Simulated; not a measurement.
Two free-standing sheets computed with a PAW code: BP (honeycomb monolayer, relaxed with r2SCAN, a = 3.204 Å); RuF2 (1T monolayer, relaxed with r2SCAN, a = 3.227 Å). Levels count from the vacuum; they are Kohn-Sham or hybrid levels of free sheets, without interface dipoles, strain from stacking or quasiparticle shifts. The cells were built from prototypes, so some may not be known phases; spin polarisation is off.

```csv
level,BP valence top (eV),BP conduction bottom (eV),RuF2 valence top (eV),RuF2 conduction bottom (eV)
PBE,-5.11,-4.22,-5.02,-4.15
r2SCAN,-5.26,-4.18,-5.41,-3.89
HSE06,-5.42,-4.07,-6.44,-3.12
PBE0,-5.73,-3.78,-6.86,-2.73
```

Problem. Work out the band offsets of the pair with HSE06.

Solution. Valence offset: -5.42 − (-6.44) = 1.02 eV, with BP on top. Conduction offset: |-4.07 − (-3.12)| = 0.95 eV, with BP lower.

Problem. Which type of alignment is that, and where do carriers collect?

Solution. Type I: both edges of BP lie inside the gap of RuF2, so electrons and holes collect in BP. The levels disagree: PBE type II, r2SCAN type I, HSE06 type I, PBE0 type I.

Problem. What is the lattice mismatch?

Solution. (3.227 − 3.204)/3.204 = +0.7 %, small enough for a commensurate stack with little strain.

Problem. Do the edges of RuF2 straddle the water redox levels at pH 0, −4.44 and −5.67 eV?

Solution. The conduction bottom, -3.12 eV, lies 1.32 eV above H⁺/H₂, and the valence top, -6.44 eV, 0.77 eV below O₂/H₂O: yes, before overpotentials and solvation.

Spin-orbit coupling is left out.

Where an edge lies off the special points, it is a point of the mesh or the k point where a search put PBE's edge or least direct gap, reused for the other functionals, whose own edges may lie a little apart; PBE's own value is read along its path and can be a few hundredths of an eV high.

The meshes of the hybrids are coarse, so their gaps aren't converged to the digits shown.

Cost: 12 timed runs behind this (inputs of 2 to 3 atoms) took 2.6 to 70 s of wall time each (median 35 s), on 2 threads of AMD EPYC 7R13 (Zen 3), plus one NVIDIA H100 GPU for 8 of the runs. For example: PBE band structure (2 runs), 2.6 to 3.2 s each on 2 threads; r2SCAN relaxation (2 runs), 23 to 34 s each on one NVIDIA H100 GPU, with 2 threads; HSE06 single point (2 runs), 36 to 52 s each on one NVIDIA H100 GPU, with 2 threads; PBE relaxation (2 runs), 58 to 68 s each on one NVIDIA H100 GPU, with 2 threads. This isn't a like-for-like benchmark. The hosts were shared, and the program was a development build.
